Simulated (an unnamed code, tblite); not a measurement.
MgTe: GFN2-xTB, run from Python

These are simulated results from tblite 0.8.0, not measurements. The cell was built from a prototype and was relaxed with r2SCAN in plane waves (unnamed code). Not every such cell is a known phase. All runs are without spin polarisation.

The symmetry is P6_3/mmc (No. 194, hexagonal); a = 4.210 Å, c = 6.861 Å in the conventional setting, 26.33 Å³ an atom. Around Mg lie 6 Te at 2.98 Å; around Te lie 6 Mg at 2.98 Å.

tblite solves periodic systems at the zone centre alone, so the script builds a cluster of 3×3×2 conventional cells (72 atoms), which folds in a coarse mesh of k points.

run.py reads:

```python
import json
from ase import Atoms
from ase.build import make_supercell
from ase.units import Bohr, GPa, Hartree
from tblite.interface import Calculator

atoms = Atoms(['Mg', 'Mg', 'Te', 'Te'],
              cell=[[4.210226, 0.0, 0.0], [-2.105113, 3.646162, -0.0], [0.0, 0.0, 6.861079]],
              scaled_positions=[[-0.0, -0.0, -0.0], [-0.0, -0.0, 0.5], [0.333333, 0.666667, 0.25], [0.666667, 0.333333, 0.75]],
              pbc=True)
cluster = make_supercell(atoms, [[3, 0, 0], [0, 3, 0], [0, 0, 2]])
calc = Calculator('GFN2-xTB', cluster.numbers, cluster.positions / Bohr, lattice=cluster.cell[:] / Bohr, periodic=cluster.pbc)
calc.set('temperature', 0.02 / Hartree)
calc.set('max-iter', 150)
res = calc.singlepoint()
levels = res.get('orbital-energies') * Hartree
nv = round(res.get('orbital-occupations').sum() / 2)
cells = len(cluster) // len(atoms)
out = {'energy_per_cell': res.get('energy') * Hartree / cells, 'homo': levels[nv - 1], 'lumo': levels[nv],
       'stress': (-res.get('virial') * Hartree / cluster.get_volume() / GPa).tolist(), 'charges': res.get('charges')[:len(atoms)].tolist(), 'electrons': 2 * nv / cells}
json.dump(out, open('results.json', 'w'))
for key, value in out.items():
    print(key, value)
```

Command: `python run.py`.

What it printed:

```
------------------------------------------------------------
  cycle        total energy    energy error   density error
------------------------------------------------------------
      1     -113.9232064225  -1.1417591E+02   4.5446266E-01
      2     -72.18904139410   4.1734165E+01   5.7219200E-01
      3     -117.2029914025  -4.5013950E+01   2.6572693E-01
      4     -130.0696922779  -1.2866701E+01   2.7479384E-01
      5     -130.7933475155  -7.2365524E-01   2.6483483E-01
      6     -130.7695191959   2.3828320E-02   2.6906797E-01
      7     -132.3648613689  -1.5953422E+00   1.0372467E-01
      8     -132.8429748778  -4.7811351E-01   9.1547557E-02
      9     -132.7410772797   1.0189760E-01   9.5489231E-02
     10     -132.7944898026  -5.3412523E-02   8.6475966E-02
     11     -132.7915237854   2.9660172E-03   8.7012648E-02
     12     -132.8429302670  -5.1406482E-02   7.8561107E-02
     13     -132.8576487501  -1.4718483E-02   7.6016132E-02
     14     -132.8630653419  -5.4165919E-03   6.7687560E-02
     15     -132.9119027564  -4.8837414E-02   4.7462763E-02
     16     -132.9399755351  -2.8072779E-02   3.7210476E-02
     17     -132.9365760080   3.3995271E-03   3.5639282E-02
     18     -132.9139505848   2.2625423E-02   4.4888818E-02
     19     -132.9489491723  -3.4998587E-02   1.8918293E-02
     20     -132.9516988206  -2.7496483E-03   1.5111355E-02
     21     -132.9493871158   2.3117048E-03   2.2302973E-02
     22     -132.9438078085   5.5793074E-03   2.5046644E-02
     23     -132.9455596559  -1.7518475E-03   1.9558203E-02
     24     -132.9309841462   1.4575510E-02   3.1161703E-02
     25     -132.9405525675  -9.5684212E-03   2.1015538E-02
     26     -132.9520995369  -1.1546969E-02   9.2522486E-03
     27     -132.9524936460  -3.9410912E-04   4.8018037E-03
     28     -132.9512867437   1.2069023E-03   9.3642468E-03
     29     -132.9496623254   1.6244183E-03   1.2609386E-02
     30     -132.9500555400  -3.9321462E-04   1.1606908E-02
     31     -132.9497884557   2.6708429E-04   1.2103757E-02
     32     -132.9507788228  -9.9036714E-04   9.7011567E-03
     33     -132.9516132698  -8.3444693E-04   7.5813749E-03
     34     -132.9514891376   1.2413217E-04   8.0938315E-03
     35     -132.9516817795  -1.9264193E-04   7.4335862E-03
     36     -132.9499224364   1.7593431E-03   1.2763593E-02
     37     -132.9505390188  -6.1658237E-04   1.1256399E-02
     38     -132.9508011643  -2.6214558E-04   1.0557102E-02
     39     -132.9505838686   2.1729577E-04   1.1079178E-02
     40     -132.9499988020   5.8506659E-04   1.2434738E-02
     41     -132.9506778480  -6.7904599E-04   1.0959378E-02
     42     -132.9511818205  -5.0397253E-04   9.6928146E-03
     43     -132.9512592854  -7.7464882E-05   9.4737834E-03
     44     -132.9512964183  -3.7132964E-05   9.3333490E-03
     45     -132.9512428181   5.3600275E-05   9.5598415E-03
     46     -132.9511991904   4.3627704E-05   9.6362477E-03
     47     -132.9515462219  -3.4703149E-04   8.3650681E-03
     48     -132.9521381468  -5.9192499E-04   5.9768585E-03
     49     -132.9524781962  -3.4004933E-04   4.1632946E-03
     50     -132.9524758200   2.3761673E-06   4.1792268E-03
     51     -132.9525572761  -8.1456056E-05   3.5984897E-03
     52     -132.9524892481   6.8028006E-05   4.0317180E-03
     53     -132.9524690543   2.0193790E-05   4.2156932E-03
     54     -132.9524664345   2.6197818E-06   4.2457692E-03
     55     -132.9524591362   7.2982849E-06   4.2891309E-03
     56     -132.9523301805   1.2895570E-04   5.3578208E-03
     57     -132.9524033047  -7.3124186E-05   5.0006349E-03
     58     -132.9524764378  -7.3133064E-05   4.6936144E-03
     59     -132.9525253414  -4.8903634E-05   4.3747734E-03
     60     -132.9526567213  -1.3137987E-04   3.3039203E-03
     61     -132.9527815191  -1.2479780E-04   1.8362162E-03
     62     -132.9528062455  -2.4726415E-05   1.3472538E-03
     63     -132.9528133382  -7.0926966E-06   1.1623075E-03
     64     -132.9528129180   4.2021421E-07   1.1762774E-03
     65     -132.9528158268  -2.9088354E-06   1.1061181E-03
     66     -132.9528197735  -3.9466856E-06   9.8096858E-04
     67     -132.9528235330  -3.7595227E-06   8.0990286E-04
     68     -132.9528234092   1.2383740E-07   8.0537115E-04
     69     -132.9528236577  -2.4853878E-07   7.9530870E-04
     70     -132.9528301696  -6.5118658E-06   3.5470047E-04
     71     -132.9528310508  -8.8124452E-07   2.6968134E-04
     72     -132.9528316726  -6.2179441E-07   2.1138784E-04
     73     -132.9528318504  -1.7780295E-07   1.9432051E-04
     74     -132.9528317850   6.5424871E-08   2.3415235E-04
     75     -132.9528310488   7.3617838E-07   3.1369224E-04
     76     -132.9528307921   2.5668655E-07   3.3399174E-04
     77     -132.9528311103  -3.1817987E-07   2.9443186E-04
     78     -132.9528314471  -3.3681496E-07   2.5400596E-04
     79     -132.9528315458  -9.8668039E-08   2.4380526E-04
     80     -132.9528315262   1.9534838E-08   2.4454384E-04
     81     -132.9528320345  -5.0827546E-07   1.7265837E-04
     82     -132.9528321517  -1.1722980E-07   1.5393663E-04
     83     -132.9528322546  -1.0280928E-07   1.4022734E-04
     84     -132.9528322544   1.7689672E-10   1.3759951E-04
     85     -132.9528322737  -1.9351091E-08   1.3499196E-04
     86     -132.9528323919  -1.1819597E-07   1.1177742E-04
     87     -132.9528323837   8.2197857E-09   1.1156414E-04
     88     -132.9528323697   1.3993429E-08   1.0595382E-04
     89     -132.9528324005  -3.0769002E-08   8.6393776E-05
     90     -132.9528324000   5.3333338E-10   8.6707384E-05
     91     -132.9528323868   1.3103119E-08   8.8366954E-05
     92     -132.9528324000  -1.3197393E-08   7.9484919E-05
     93     -132.9528324648  -6.4705631E-08   2.4179748E-05
     94     -132.9528324712  -6.4386541E-09   1.1052065E-05
------------------------------------------------------------

energy_per_cell -200.99060263369736
homo -8.565550101714702
lumo -8.565535970140747
stress [[3.3856243110313646, -0.0002964790003564859, -4.0462116879089836e-07], [-0.00029647900035655744, 3.385281282793493, -4.3706982987217796e-07], [-4.0462116879239867e-07, -4.370698298282134e-07, 4.192703105545778]]
charges [0.16389830878093056, 0.16389256986011128, -0.16389355160417599, -0.16388407250669315]
electrons 16.0
```

The cycle table is in hartree for the whole cluster, and the lines after it are in eV (the energy for one cell). The printed stress is in GPa and positive in compression, and the pressure is its mean diagonal.

GFN2-xTB gives no gap at the points read. On the same cell, plane-wave PBE (unnamed code, 12×12×4 k points and the special points) gives a gap of 0.85 eV and r2SCAN a gap of 1.40 eV; on shared hosts these took about 10 and 25 core-seconds on the 4-atom cell. Spin-orbit coupling, left out in all these runs, can cut or reorder the gap by tenths of an eV, up to about 1 eV with Pb or Bi. This method closes a gap that PBE finds, a failure in kind.

The same script was run on cells scaled at fixed shape and fractional coordinates:

```json
{"volume (Å³/atom)": "23.17", "energy (meV/atom)": "119.9", "pressure (GPa, positive in compression)": "8.89", "gap (eV)": "0.00"}
{"volume (Å³/atom)": "24.75", "energy (meV/atom)": "46.8", "pressure (GPa, positive in compression)": "5.93", "gap (eV)": "0.00"}
{"volume (Å³/atom)": "26.33", "energy (meV/atom)": "0.0", "pressure (GPa, positive in compression)": "3.65", "gap (eV)": "0.00"}
{"volume (Å³/atom)": "27.91", "energy (meV/atom)": "-27.6", "pressure (GPa, positive in compression)": "1.77", "gap (eV)": "0.00"}
{"volume (Å³/atom)": "29.49", "energy (meV/atom)": "-39.9", "pressure (GPa, positive in compression)": "0.98", "gap (eV)": "0.05"}
```

The minimum lies beyond the largest of these volumes.

xTB was fitted mostly to molecules, and a small cluster samples few k points, so gaps, pressures and kinks along a curve can be far from a solid's.

Spin-orbit coupling is left out, which matters wherever the heavy atoms make up the band edges.
